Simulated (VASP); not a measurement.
# Mg2Si in VASP: a series of runs

Runs on Mg2Si. Level: PBE. Tasks: relaxation of the atoms.

Program: VASP 6.6.1. These are calculated values, not measurements. Logs are shortened: lines on timing, memory, paths and dates and some standing lists are left out, and cuts for length are marked.

## 1. Starting point

The cell holds a slab with vacuum, 6 atoms: a = 4.497 Å, b = 4.497 Å, c = 19.507 Å, α = 90.00°, β = 90.00°, γ = 120.00°.

The cell was built by a generator and needn't be a form met in nature.

## 2. Relaxation of the atoms, PBE

The input, INCAR:

```
SYSTEM = Mg2Si
PREC = Accurate
ENCUT = 520
EDIFF = 1E-7
ISMEAR = 0
SIGMA = 0.03
LREAL = .False.
LASPH = .True.
NELM = 120
ALGO = Fast
ISIF = 2
LWAVE = .False.
LCHARG = .False.
LDIPOL = .True.
IDIPOL = 3
DIPOL = 0.5 0.5 0.500
GGA = PE
IBRION = 2
NSW = 90
EDIFFG = -0.01
KPAR = 2
```

The input, KPOINTS:

```
Automatic mesh
0
Gamma
  7 7 1
  0 0 0
```

The input, POSCAR:

```
Mg2Si
1.0
    4.4967607000      0.0000000000      0.0000000000
   -2.2483804000      3.8943090000      0.0000000000
    0.0000000000      0.0000000000     19.5073436400
Mg Si
4 2
Direct
    0.0000000000      0.0000000000      0.3588392200
    0.3333330000      0.6666670000      0.4529464100
    0.6666670000      0.3333330000      0.5470535900
    0.0000000000      0.0000000000      0.6411607800
    0.6666670000      0.3333330000      0.4058902400
    0.3333330000      0.6666670000      0.5941097600
```

Potentials or basis: VASP PAW PBE potentials, release 64 (Mg, Si).

On the command line:

```console
> cat potpaw_PBE.64/Mg/POTCAR potpaw_PBE.64/Si/POTCAR > POTCAR
> mpirun -np 2 vasp_std > vasp.out
```

OUTCAR:

```text
SYSTEM = Mg2Si
   PREC = Accurate
   ENCUT = 520
   EDIFF = 1E-7
   ISMEAR = 0
   LREAL = .False.
   LASPH = .True.
   NELM = 120
   ISIF = 2
   GGA = PE
   IBRION = 2
   NSW = 90
   EDIFFG = -0.01

 ion  position               nearest neighbor table
   1  0.000  0.000  0.359-   5 2.75   5 2.75   5 2.75   2 3.18   2 3.18   2 3.18
   2  0.333  0.667  0.453-   5 2.75   5 2.75   5 2.75   6 2.75   3 3.18   3 3.18   1 3.18   1 3.18
                             1 3.18   3 3.18
   3  0.667  0.333  0.547-   6 2.75   6 2.75   6 2.75   5 2.75   2 3.18   2 3.18   4 3.18   4 3.18
                             4 3.18   2 3.18
   4  0.000  0.000  0.641-   6 2.75   6 2.75   6 2.75   3 3.18   3 3.18   3 3.18
   5  0.667  0.333  0.406-   1 2.75   1 2.75   1 2.75   2 2.75   2 2.75   2 2.75   3 2.75
   6  0.333  0.667  0.594-   4 2.75   4 2.75   4 2.75   3 2.75   3 2.75   3 2.75   2 2.75

  LATTYP: Found a hexagonal cell.
 ALAT       =     4.4967607000
 C/A-ratio  =     4.3380880019

  Lattice vectors:

 A1 = (   4.4967607000,   0.0000000000,   0.0000000000)
 A2 = (  -2.2483804000,   3.8943090000,   0.0000000000)
 A3 = (   0.0000000000,   0.0000000000,  19.5073436400)

Analysis of symmetry for initial positions (statically):
=====================================================================
 Subroutine PRICEL returns:
 Original cell was already a primitive cell.

 Routine SETGRP: Setting up the symmetry group for a
 hexagonal supercell.

 Subroutine GETGRP returns: Found 12 space group operations
 (whereof 12 operations were pure point group operations)
 out of a pool of 24 trial point group operations.

The static configuration has the point symmetry D_3d.

Analysis of symmetry for dynamics (positions and initial velocities):
=====================================================================
 Subroutine PRICEL returns:
 Original cell was already a primitive cell.

 Routine SETGRP: Setting up the symmetry group for a
 hexagonal supercell.

 Subroutine GETGRP returns: Found 12 space group operations
 (whereof 12 operations were pure point group operations)
 out of a pool of 24 trial point group operations.

The dynamic configuration has the point symmetry D_3d.

 Subroutine INISYM returns: Found 12 space group operations
 (whereof 12 operations are pure point group operations),
 and found     1 'primitive' translations

----------------------------------------------------------------------------------------

                                     Primitive cell

  volume of cell :     341.6082

  direct lattice vectors                    reciprocal lattice vectors
     4.496760700  0.000000000  0.000000000     0.222382303  0.128392485  0.000000000
    -2.248380400  3.894309000  0.000000000     0.000000000  0.256784965  0.000000000
     0.000000000  0.000000000 19.507343640     0.000000000  0.000000000  0.051262746

  length of vectors
     4.496760700  4.496760724 19.507343640     0.256784966  0.256784965  0.051262746

  position of ions in fractional coordinates (direct lattice)
     0.000000000  0.000000000  0.358839220
     0.333333000  0.666667000  0.452946410
     0.666667000  0.333333000  0.547053590
     0.000000000  0.000000000  0.641160780
     0.666667000  0.333333000  0.405890240
     0.333333000  0.666667000  0.594109760

  ion indices of the primitive-cell ions
   primitive index   ion index
                 1           1
                 2           2
                 3           3
                 4           4
                 5           5
                 6           6

----------------------------------------------------------------------------------------

 KPOINTS: Automatic mesh

Automatic generation of k-mesh.
 Grid dimensions read from file:
 generate k-points for:    7    7    1

 Generating k-lattice:

  Cartesian coordinates                     Fractional coordinates (reciprocal lattice)
     0.031768900  0.018341784  0.000000000     0.142857143  0.000000000  0.000000000
     0.000000000  0.036683566  0.000000000     0.000000000  0.142857143  0.000000000
     0.000000000  0.000000000  0.051262746     0.000000000  0.000000000  1.000000000

  Length of vectors
     0.036683567  0.036683566  0.051262746

  Shift w.r.t. Gamma in fractional coordinates (k-lattice)
     0.000000000  0.000000000  0.000000000

 Subroutine IBZKPT returns following result:
 ===========================================

 Found      8 irreducible k-points:

 Following reciprocal coordinates:
            Coordinates               Weight
  0.000000  0.000000  0.000000      1.000000
  0.142857  0.000000  0.000000      6.000000
  0.285714  0.000000  0.000000      6.000000
  0.428571 -0.000000  0.000000      6.000000
  0.142857  0.142857  0.000000      6.000000
  0.285714  0.142857  0.000000     12.000000
  0.428571  0.142857  0.000000      6.000000
  0.285714  0.285714  0.000000      6.000000
   k-points           NKPTS =      8   k-points in BZ     NKDIM =      8   number of bands    NBANDS=     12
   number of dos      NEDOS =    301   number of ions     NIONS =      6
   total plane-waves  NPLWV = 194400
   dimension x,y,z NGX =    36 NGY =   36 NGZ =  150
   dimension x,y,z NGXF=    72 NGYF=   72 NGZF=  300
   ions per type =               4   2
   NGX,Y,Z   is equivalent  to a cutoff of  13.31, 13.31, 12.78 a.u.
   NGXF,Y,Z  is equivalent  to a cutoff of  26.62, 26.62, 25.57 a.u.
 SYSTEM =  Mg2Si
   PREC   = accura    normal or accurate (medium, high low for compatibility)
   ISTART =      0    job   : 0-new  1-cont  2-samecut
   ICHARG =      2    charge: 1-file 2-atom 10-const
   ISPIN  =      1    spin polarized calculation?
   LNONCOLLINEAR =      F non collinear calculations
   LSORBIT =      F    spin-orbit coupling
   LASPH  =      T    aspherical Exc in radial PAW
   ENCUT  =  520.0 eV  38.22 Ry    6.18 a.u.   8.36  8.36 36.27*2*pi/ulx,y,z
   NELM   =    120;   NELMIN=  2; NELMDL= -5     # of ELM steps
   EDIFF  = 0.1E-06   stopping-criterion for ELM
   LREAL  =      F    real-space projection
   EDIFFG = -.1E-01   stopping-criterion for IOM
   NSW    =     90    number of steps for IOM
   IBRION =      2    ionic relax: 0-MD 1-quasi-New 2-CG
   NFREE  =      1    steps in history (QN), initial steepest desc. (CG)
   ISIF   =      2    stress and relaxation
   ISYM   =      2    0-nonsym 1-usesym 2-fastsym
   POTIM  = 0.5000    time-step for ionic-motion
   TEBEG  =    0.0;   TEEND  =   0.0 temperature during run
   PSTRESS=    0.0 pullay stress
   NELECT =      16.0000    total number of electrons
   NUPDOWN=      -1.0000    fix difference up-down
   EMIN   =  10.00;   EMAX   =-10.00  energy-range for DOS
   EFERMI =   0.00;   METHOD = LEGACY
   ISMEAR =     0;   SIGMA  =   0.03  broadening in eV -4-tet -1-fermi 0-gaus
   EFERMI_NEDOS =   21; number of points for ismear=-14 and -15
   IALGO  =     68    algorithm
   IMIX   =      4    mixing-type and parameters
     AMIX     =   0.40;   BMIX     =  1.00
     AMIX_MAG =   1.60;   BMIX_MAG =  1.00
  volume/ion in A,a.u.               =      56.93       384.21
  Fermi-wavevector in a.u.,A,eV,Ry     =   0.590118  1.115161  4.738080  0.348239
  Thomas-Fermi vector in A             =   1.638035
   LORBIT       =      0    0 simple, 1 ext, 2 COOP (PROOUT), +10 PAW based schemes
   GGA     = PE    functional components
   LHFCALC =     F    Hartree Fock is set to
   AEXX    =    0.0000 exact exchange contribution
   IVDW    =     0    specifies the selected vdW correction
   LEPSILON=     F    determine dielectric tensor
   LRPA    =     F    only Hartree local field effects (RPA)
 conjugate gradient relaxation of ions
 non-spin polarized calculation
 RMM-DIIS sequential band-by-band and
 Gauss-broadening in eV      SIGMA  =   0.03
  energy-cutoff  :      520.00
  volume of cell :      341.61
 maximum number of plane-waves:      9271
 NGX is ok and might be reduce to    36
   NGX = 17   NGY = 17   NGZ = 73

--------------------------------------- Ionic step        1  -------------------------------------------

 number of electron      15.9999999 magnetization

 Free energy of the ion-electron system (eV)
  ---------------------------------------------------
  ext. energy  EPLUGINS =         0.00000000
  ---------------------------------------------------
  free energy    TOTEN  =       -16.36797774 eV

  energy without entropy =      -16.36797774  energy(sigma->0) =      -16.36797774

------------------------ aborting loop because EDIFF is reached ----------------------------------------

  FORCE on cell =-STRESS in cart. coord.  units (eV):
  Direction    XX          YY          ZZ          XY          YZ          ZX
  --------------------------------------------------------------------------------------
  -------------------------------------------------------------------------------------
  Total       -2.0815489     -2.0815489     -1.0369586      0.0000000      0.0000000     -0.0000000
  in kB       -9.7626762     -9.7626762     -4.8634415      0.0000001      0.0000000     -0.0000000
  external PRESSURE =      -8.1295979 kB  Pullay stress =       0.0000000 kB
[... 101 lines left out ...]
  FREE ENERGIE OF THE ION-ELECTRON SYSTEM (eV)
  ---------------------------------------------------
  free  energy   TOTEN  =       -16.4812473232 eV

  energy  without entropy=      -16.4812473232  energy(sigma->0) =      -16.48124732

[... ionic steps 4 to 7 ...]

--------------------------------------- Ionic step        8  -------------------------------------------

 number of electron      16.0000000 magnetization

------------------------ aborting loop because EDIFF is reached ----------------------------------------
[... 35 lines left out ...]
--------------------------------------- Ionic step        9  -------------------------------------------

 number of electron      15.9999999 magnetization

 dipolmoment           0.000000      0.000000     -0.000000 electrons x Angstroem

------------------------ aborting loop because EDIFF is reached ----------------------------------------

  FORCE on cell =-STRESS in cart. coord.  units (eV):
  Direction    XX          YY          ZZ          XY          YZ          ZX
  --------------------------------------------------------------------------------------
  -------------------------------------------------------------------------------------
  Total       -1.0086488     -1.0086488      0.0167576      0.0000000      0.0000000     -0.0000000
  in kB       -4.7306653     -4.7306653      0.0785951      0.0000001      0.0000000     -0.0000000
  external PRESSURE =      -3.1275785 kB  Pullay stress =       0.0000000 kB
[... 27 lines left out ...]
--------------------------------------- Ionic step       10  -------------------------------------------

 number of electron      15.9999999 magnetization

 dipolmoment           0.000000      0.000000      0.000000 electrons x Angstroem

 Free energy of the ion-electron system (eV)
  ---------------------------------------------------
  ext. energy  EPLUGINS =         0.00000000
  ---------------------------------------------------
  free energy    TOTEN  =       -16.50728088 eV

  energy without entropy =      -16.50728088  energy(sigma->0) =      -16.50728088

 E-fermi :  -0.6612     XC(G=0):  -4.0619

 val. band max:       -0.8251834909   @ k =   0.0000   0.0000   0.0000
 cond. band min:      -0.0267842568   @ k =   0.4286  -0.0000   0.0000
 fundamental gap:      0.7983992340
 Fermi energy:        -0.6612420383

 k-point     1 :       0.0000    0.0000    0.0000
  band No.  band energies     occupation
      1      -9.3814      2.00000
      2      -8.6409      2.00000
      3      -4.1923      2.00000
      4      -2.1197      2.00000
      5      -1.1470      2.00000
      6      -1.1470      2.00000
      7      -0.8252      2.00000
      8      -0.8252      2.00000
      9       0.4612      0.00000
     10       1.0695      0.00000
     11       1.6058      0.00000
     12       1.7017      0.00000
[... 93 lines left out ...]
      1      -7.8990      2.00000
      2      -7.6637      2.00000
      3      -4.5923      2.00000
      4      -4.4419      2.00000
      5      -3.9085      2.00000
      6      -3.5548      2.00000
      7      -2.1881      2.00000
      8      -1.5501      2.00000
      9       0.2376      0.00000
     10       1.1681      0.00000
     11       2.2095      0.00000
     12       2.3113      0.00000

------------------------ aborting loop because EDIFF is reached ----------------------------------------

 vacuum level on the upper side and lower side of the slab       (xc-potential included)        -0.021        -0.021

  FORCE on cell =-STRESS in cart. coord.  units (eV):
  Direction    XX          YY          ZZ          XY          YZ          ZX
  --------------------------------------------------------------------------------------
  -------------------------------------------------------------------------------------
  Total       -1.0040145     -1.0040145      0.0281612      0.0000000      0.0000000     -0.0000000
  in kB       -4.7089300     -4.7089300      0.1320789      0.0000001      0.0000000     -0.0000000
  external PRESSURE =      -3.0952604 kB  Pullay stress =       0.0000000 kB
[... 21 lines left out ...]
  FREE ENERGIE OF THE ION-ELECTRON SYSTEM (eV)
  ---------------------------------------------------
  free  energy   TOTEN  =       -16.5072808834 eV

  energy  without entropy=      -16.5072808834  energy(sigma->0) =      -16.50728088

 reached required accuracy - stopping structural energy minimisation

 vacuum level on the upper side and lower side of the slab         2.589         2.589
```

It took 3.9 min on 2 MPI ranks of Intel Xeon Platinum 8375C at 2.90GHz (Ice Lake), shared host; peak memory 0.48 GiB.

What came out:

```yaml
Free_energy: -16.5073 eV
Energy_gained_by_relaxing: 23.2 meV/atom
Ionic_steps: 10
Largest_force_after_relaxing: 0.010 eV/Å
Band_gap_on_the_k_mesh: 0.80 eV, indirect (least direct gap 1.29 eV)
```

Forces on the atoms (eV/Å):
```
Mg   0.000  0.000 -0.004
Mg   0.000  0.000 -0.010
Mg   0.000  0.000  0.010
Mg   0.000  0.000  0.004
Si   0.000  0.000  0.001
Si   0.000  0.000 -0.001
```

The path:
```csv
step,energy change (eV),largest force (eV/Å),pressure (GPa)
1,0.0000,0.5649,-0.81
2,-0.0500,0.4508,-0.79
3,-0.1133,0.1708,-0.67
4,-0.1138,0.1862,-0.66
5,-0.1217,0.1432,-0.62
6,-0.1356,0.0666,-0.47
7,-0.1367,0.0641,-0.41
8,-0.1387,0.0362,-0.36
9,-0.1393,0.0114,-0.31
10,-0.1393,0.0097,-0.31
```

Final structure:
```
CELL_PARAMETERS angstrom
4.49676 0.00000 0.00000
-2.24838 3.89431 0.00000
0.00000 0.00000 19.50734
ATOMIC_POSITIONS crystal
Mg 0.00000 0.00000 0.36912
Mg 0.33333 0.66667 0.45526
Mg 0.66667 0.33333 0.54475
Mg 0.00000 0.00000 0.63088
Si 0.66667 0.33333 0.40241
Si 0.33333 0.66667 0.59759
```

## 3. Relaxation of the atoms, PBE

The input, INCAR:

```
SYSTEM = Mg2Si
ALGO = Normal
DIPOL = 0.5 0.5 0.500
EDIFF = 1E-6
EDIFFG = -0.01
ENCUT = 520
GGA = PE
IBRION = 2
IDIPOL = 3
ISIF = 2
ISMEAR = 0
KPAR = 2
LASPH = .TRUE.
LCHARG = .FALSE.
LDIPOL = .TRUE.
LREAL = .FALSE.
LWAVE = .FALSE.
NELM = 120
NSW = 90
PREC = Accurate
SIGMA = 0.03
```

The input, KPOINTS:

```
k-points
0
G
  7 7 1
  0 0 0
```

POSCAR is that of step 2.

Potentials or basis: VASP PAW PBE potentials, release 64 (Mg, Si).

On the command line:

```console
> cat potpaw_PBE.64/Mg/POTCAR potpaw_PBE.64/Si/POTCAR > POTCAR
> mpirun -np 2 vasp_std > vasp.out
```

It took 5.4 min on 2 MPI ranks of AMD EPYC 7R43 (Zen 3), shared host; peak memory 0.44 GiB.

Results (log left out):

* Free energy: -16.5073 eV
* Energy gained by relaxing: 23.2 meV/atom
* Ionic steps: 9
* Largest force after relaxing: 0.010 eV/Å
* Band gap on the k mesh: 0.80 eV, indirect (least direct gap 1.29 eV)

Forces on the atoms (eV/Å):
```
Mg   0.000  0.000 -0.004
Mg   0.000  0.000 -0.010
Mg   0.000  0.000  0.010
Mg   0.000  0.000  0.004
Si   0.000  0.000  0.001
Si   0.000  0.000 -0.001
```

Step by step:
```csv
step,energy change (eV),largest force (eV/Å),pressure (GPa)
1,0.0000,0.5649,-0.81
2,-0.0500,0.4508,-0.79
3,-0.1133,0.1710,-0.67
4,-0.1138,0.1862,-0.66
5,-0.1217,0.1432,-0.62
6,-0.1356,0.0666,-0.47
7,-0.1367,0.0640,-0.41
8,-0.1387,0.0361,-0.36
9,-0.1393,0.0096,-0.31
```

Final structure:
```yaml
crystal:
  lattice:
    - [4.49676, 0.00000, 0.00000]
    - [-2.24838, 3.89431, 0.00000]
    - [0.00000, 0.00000, 19.50734]
  atoms:
    - { symbol: Mg, position: [0.00000, 0.00000, 0.36911] }
    - { symbol: Mg, position: [0.33333, 0.66667, 0.45525] }
    - { symbol: Mg, position: [0.66667, 0.33333, 0.54475] }
    - { symbol: Mg, position: [0.00000, 0.00000, 0.63089] }
    - { symbol: Si, position: [0.66667, 0.33333, 0.40241] }
    - { symbol: Si, position: [0.33333, 0.66667, 0.59759] }
```

Levels at points of the mesh, in eV from the valence-band top:
```
           k point  band 6  band 7  band 8  band 9  band 10  band 11
(0.00, 0.00, 0.00)   -0.32    0.00    0.00    1.29     1.89     2.43
```
